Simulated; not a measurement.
**RbLuS2 (R-3m): the equilibrium volume**

Aim: the volume at which the pressure of RbLuS2 (R-3m) vanishes. The start comes from a prototype table, not from a measured structure.

Computed with an electronic-structure code (DFT PBE, scalar-relativistic, plane waves, PAW, unless a step's input says otherwise).

3 further runs of the same task are left out: 3 set aside as unsound or not needed.

### 1 The system as given

The structure is trigonal, space group R-3m (No. 166). The conventional cell has a = 4.071 Å, b = 4.071 Å, c = 22.169 Å, α = 90.00°, β = 90.00°, γ = 120.00°. Rb (site symmetry -3m) is surrounded by 6 S at 3.23 Å. Lu (site symmetry -3m) is surrounded by 6 S at 2.78 Å. S (site symmetry 3m) has 3 Lu at 2.78 Å and 3 Rb at 3.23 Å as nearest neighbours.

Structure file:

```cif
data_structure
_symmetry_space_group_name_H-M 'P 1'
_symmetry_Int_Tables_number 1
_cell_length_a 7.7544
_cell_length_b 7.7544
_cell_length_c 7.7544
_cell_angle_alpha 30.436
_cell_angle_beta 30.436
_cell_angle_gamma 30.436
_cell_volume 106.06
loop_
_atom_site_label
_atom_site_type_symbol
_atom_site_fract_x
_atom_site_fract_y
_atom_site_fract_z
_atom_site_occupancy
Rb1 Rb 0.50000 0.50000 0.50000 1
Lu1 Lu 0.00000 0.00000 0.00000 1
S1 S 0.26670 0.26670 0.26670 1
S2 S 0.73330 0.73330 0.73330 1
```

### 2 The first run (PBE, 6×6×6 mesh)

File input.yaml:

```yaml
crystal:
  lattice:
    - [2.03549346, 1.1751927, 7.38961799]
    - [-2.03549346, 1.1751927, 7.38961799]
    - [0.0, -2.35038539, 7.38961799]
  atoms:
    - { symbol: Rb, position: [0.5, 0.5, 0.5] }
    - { symbol: Lu, position: [0.0, 0.0, 0.0] }
    - { symbol: S, position: [0.2667, 0.2667, 0.2667] }
    - { symbol: S, position: [0.7333, 0.7333, 0.7333] }
basis:
  ecutwfc: 420
kpoints:
  mp_grid: { grid: [6, 6, 6] }
hamiltonian:
  xc: pbe
scf:
  occupations: { method: gaussian, width: 0.1 }
output:
  forces: true
  stress: true
  eigenvalues: true
```

Command:

```bash
$ dft run input.yaml --threads 8 --pin off --max-ram 14336MiB --backend cpu --events-out ev --progress --plain --runs-dir out
```

The runs that follow: Full relaxation (PBE, 6×6×6 mesh); Relaxing cell and atoms.

What does the calculation give? Wanted: volume; pressure; conventional cell; gap on the mesh.

The runs gave:

| quantity | value |
| --- | --- |
| volume | 26.572 Å³/atom |
| pressure | 0.00 GPa |
| conventional cell | a = 4.002 Å, b = 4.002 Å, c = 22.993 Å, α = 90.00°, β = 90.00°, γ = 120.00° |
| gap on the mesh | 2.36 eV |

In words: The volume stayed near 26.57 Å³/atom, where the pressure is zero within 0.01 GPa. Spin–orbit coupling is left out, though the cell holds Lu; it splits the 4f levels.

The gaps are Kohn-Sham values of a semilocal functional, not quasiparticle or optical gaps. Such gaps usually fall short of the measured ones.

Wall time of the runs with 4 atoms in the input: PBE single point, 2.1 s; PBE cell relaxation (2 runs), 8.8 to 15 s each. They ran on 8 threads of Arm Neoverse N1. The times give a sense of scale, and aren't a controlled comparison. The hosts were shared, so the times are rough. The program was a development build.
